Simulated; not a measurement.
**Levels of theory for BaFCl (Janus 1T monolayer)**

All numbers come from an electronic-structure code. Note: simulated data, non-magnetic, for a generated structure that need not be the stable one.

A free-standing Janus 1T monolayer of BaFCl, relaxed with r2SCAN. The sheet's in-plane cell has a = 4.394 Å, b = 4.394 Å (γ = 120.0°), and its outermost atoms lie 2.46 Å apart along the normal. Ba has 3 F at 2.67 Å and 3 Cl at 3.01 Å; F has 3 Ba at 2.67 Å; Cl has 3 Ba at 3.01 Å.

```yaml
crystal:
  lattice:
    - [4.39381, 0.00000, 0.00000]
    - [-2.19690, 3.80515, 0.00000]
    - [0.00000, 0.00000, 30.47720]
  atoms:
    - { symbol: Ba, position: [0.00000, 0.00000, 0.30397] }
    - { symbol: F, position: [0.33333, 0.66667, 0.33141] }
    - { symbol: Cl, position: [0.66667, 0.33333, 0.25053] }
```
Two periodic directions, a and b.

On this one geometry the levels give:

| level | k mesh | gap (eV) | kind | edges | least direct gap (eV) | rough cost |
| --- | --- | --- | --- | --- | --- | --- |
| LDA | 6×6×1 | 4.94 | direct | Γ | 4.94 | 7 core-seconds |
| PBE | 6×6×1 | 4.88 | direct | Γ | 4.88 | 13 core-seconds |
| PBE+SOC | 6×6×1 | 4.83 | direct | Γ | 4.83 | 40 core-seconds |
| r2SCAN | 6×6×1 | 5.58 | direct | Γ | 5.58 | 18 core-seconds |
| HSE06 | 6×6×1 | 6.02 | direct | Γ | 6.02 | 7 core-minutes |
| HSE06+SOC | 6×6×1 | 5.96 | direct | Γ | 5.96 | 27 core-minutes |
| PBE0 | 6×6×1 | 6.69 | direct | Γ | 6.69 | 6 core-minutes |
| LC-ωPBE | 6×6×1 alone | 10.01 | direct | Γ | 10.01 | 13 core-minutes |
| Hartree-Fock | 6×6×1 | 10.25 | direct | Γ | 10.25 | 11 core-minutes |

PBE: smearing of 0.02 eV; the others have fixed occupations.
Wave cutoffs: 420 eV, 500 eV (r2SCAN).
A mesh marked alone had no extra points solved.
Costs come from shared machines and give only the order; PBE's includes the band path. The runs had 4 threads of Intel(R) Xeon(R) 6975P-C (Granite Rapids) (shared host).

The HSE06 gap is direct at Γ: 6.02 eV. Spin-orbit coupling changes the PBE gap by -0.052 eV, to 4.83 eV. Spin-orbit coupling changes the HSE06 gap by -0.056 eV, to 5.96 eV.

r2SCAN covers 62 % of the step from PBE to HSE06. For gaps to 0.1 eV, spin-orbit coupling (up to 0.06 eV here) is at the margin. Among these functionals the gap stays direct.

Only the levels marked +SOC include spin-orbit coupling.

The meshes of the hybrids are coarse, so their gaps aren't converged to the digits shown.

For some runs the program warns that the potential is rough where the density is thin, which bears on empty states near the vacuum.
